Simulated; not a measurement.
A sheet of PbSeS under strain

A free-standing layer, 3 atoms in a cell of 3.779 × 3.779 Å at 120° (1H type), 3.54 Å between its outer nuclei, built from a prototype, its stability not tested in these runs. The program: PBE+D3(BJ), PAW, 420 eV, 15×15×1 mesh. It is strained by x per cent equally along both axes, atoms relaxed; y is the tensile stress along x per length. The small cell can't ripple, as a free sheet would under compression.

```tsv
x (%)	y (N/m)	vacuum level over E_F (eV)
-4.0	-2.55	6.11
-2.0	-1.34	6.18
0.0	-0.01	6.27
2.0	1.28	6.37
4.0	?	?
7.0	3.09	6.45
```

Problem. Fit y = c1 x + c2 x² to the other rows, give the stiffness, and predict the missing row.

Solution. Least squares on the rows shown. y = 0.5815 x − 0.01929 x². The stiffness C11 + C12 is 100 c1 = 58 N/m, and the parabola would peak at x = 15 %, far outside the rows, so that is no strength. The two rows next to zero alone give 66 N/m, the better figure for small strains. With a term in x³ added, the coefficient of x becomes 0.6694, 15 % more, which shows how far this figure hangs on the form. At x = 4.0 the fit asked for gives 2.02 N/m. The run gave 2.31 N/m, so the fit is 0.29 N/m too low, 5.1 % of the span of the series, against an rms of 0.11 N/m on the fitted rows. With a term in x³ added, a fit to the same known rows predicts 2.33 N/m, so most of the miss is curvature that the known rows already hold.

In the withheld run the vacuum level lies 6.45 eV over E_F. Spin–orbit coupling is left out, which can shift energies with elements as heavy as these.

Wall times with 3 atoms in the input, where recorded: PBE+D3(BJ) cell relaxation, 44 s; PBE+D3(BJ) relaxation (5 runs), 51 to 58 s each. They ran on one thread (processor not recorded). This isn't a like-for-like benchmark. The program was a development build.
